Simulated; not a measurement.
All numbers below come from DFT PBE, scalar-relativistic, plane waves, PAW. All cells share a 420 eV cutoff and Γ-centred k meshes spaced about 0.3 Å⁻¹ or finer (0.25 for metals, 2π included). No spin polarisation in the final relaxations.

All energies are static (0 K, no zero-point motion). All come from trial cells, and lower structures may exist.

Question: Order these relaxed structures of LaScO3 by energy, lowest first, with the energy over the lowest of them.
A.

```cif
data_structure
_symmetry_space_group_name_H-M 'Pm'
_symmetry_Int_Tables_number 6
_cell_length_a 4.1588
_cell_length_b 3.8332
_cell_length_c 5.8598
_cell_angle_alpha 90.000
_cell_angle_beta 109.798
_cell_angle_gamma 90.000
_cell_volume 87.89
loop_
_atom_site_label
_atom_site_type_symbol
_atom_site_symmetry_multiplicity
_atom_site_Wyckoff_symbol
_atom_site_fract_x
_atom_site_fract_y
_atom_site_fract_z
_atom_site_occupancy
La1 La 1 a 0.73901 0.00000 0.07081 1
Sc1 Sc 1 b 0.42056 0.50000 0.44889 1
O1 O 1 a 0.34085 0.00000 0.28198 1
O2 O 1 b 0.87176 0.50000 0.34583 1
O3 O 1 b 0.59241 0.50000 0.80080 1
```

B.

```cif
data_structure
_symmetry_space_group_name_H-M 'Imma'
_symmetry_Int_Tables_number 74
_cell_length_a 5.7483
_cell_length_b 8.1848
_cell_length_c 5.7562
_cell_angle_alpha 90.000
_cell_angle_beta 90.000
_cell_angle_gamma 90.000
_cell_volume 270.82
loop_
_atom_site_label
_atom_site_type_symbol
_atom_site_symmetry_multiplicity
_atom_site_Wyckoff_symbol
_atom_site_fract_x
_atom_site_fract_y
_atom_site_fract_z
_atom_site_occupancy
La1 La 4 e 0.50000 0.25000 0.01819 1
Sc1 Sc 4 a 0.00000 0.00000 0.00000 1
O1 O 8 g 0.75000 0.43772 0.25000 1
O2 O 4 e 0.00000 0.25000 0.89040 1
```

C.

```cif
data_structure
_symmetry_space_group_name_H-M 'P4mm'
_symmetry_Int_Tables_number 99
_cell_length_a 3.8957
_cell_length_b 3.8957
_cell_length_c 4.9578
_cell_angle_alpha 90.000
_cell_angle_beta 90.000
_cell_angle_gamma 90.000
_cell_volume 75.24
loop_
_atom_site_label
_atom_site_type_symbol
_atom_site_symmetry_multiplicity
_atom_site_Wyckoff_symbol
_atom_site_fract_x
_atom_site_fract_y
_atom_site_fract_z
_atom_site_occupancy
La1 La 1 a 0.00000 0.00000 0.31258 1
Sc1 Sc 1 b 0.50000 0.50000 0.73466 1
O1 O 2 c 0.50000 0.00000 0.59760 1
O2 O 1 b 0.50000 0.50000 0.13149 1
```

D.

```cif
data_structure
_symmetry_space_group_name_H-M 'P6_3/mmc'
_symmetry_Int_Tables_number 194
_cell_length_a 3.7706
_cell_length_b 3.7706
_cell_length_c 12.3960
_cell_angle_alpha 90.000
_cell_angle_beta 90.000
_cell_angle_gamma 120.000
_cell_volume 152.63
loop_
_atom_site_label
_atom_site_type_symbol
_atom_site_symmetry_multiplicity
_atom_site_Wyckoff_symbol
_atom_site_fract_x
_atom_site_fract_y
_atom_site_fract_z
_atom_site_occupancy
La1 La 2 a 0.00000 0.00000 0.50000 1
Sc1 Sc 2 c 0.33333 0.66667 0.25000 1
O1 O 4 f 0.33333 0.66667 0.41427 1
O2 O 2 b 0.00000 0.00000 0.25000 1
```

Answer: B (0 meV/atom), D (48 meV/atom), A (80 meV/atom), C (97 meV/atom). Forms: B Imma; D P6_3/mmc; A Pm; C P4mm. Counting O atoms around La and Sc (those within 1.25 times the shortest such distance or 1.15 times the sum of covalent radii, 1.27 where that leaves under three; a plus sign parts nearer from farther groups): B has La 5+2, Sc 6; D has La 6+2, Sc 5; A has La 6, Sc 1+4; C has La 4+4, Sc 5.

With atoms moved at random, P6_3/mmc and Pm came back. The Imma cell has imaginary phonons, to 85i cm⁻¹. Without a clear test, and held by symmetry: P4mm. The part of the Crystallography Open Database at hand lists LaScO3 in space group No. 62, which no cell shown has. Some types were kept out of the candidates beforehand, so the set may lack a known form.

Timing: 8 of the runs behind this (inputs of 5 to 10 atoms; 2 unconverged or failed) lasted 8.4 s to 2.2 min of wall time each (median 20 s), on one thread of Intel Xeon 6975P-C (Granite Rapids). Launch command: `dft run input.yaml --threads 1 --pin off --max-ram 2560MiB --backend cpu --events-out ev --progress --plain --runs-dir out`. The hosts were shared, so the times are rough. The program was a development build.
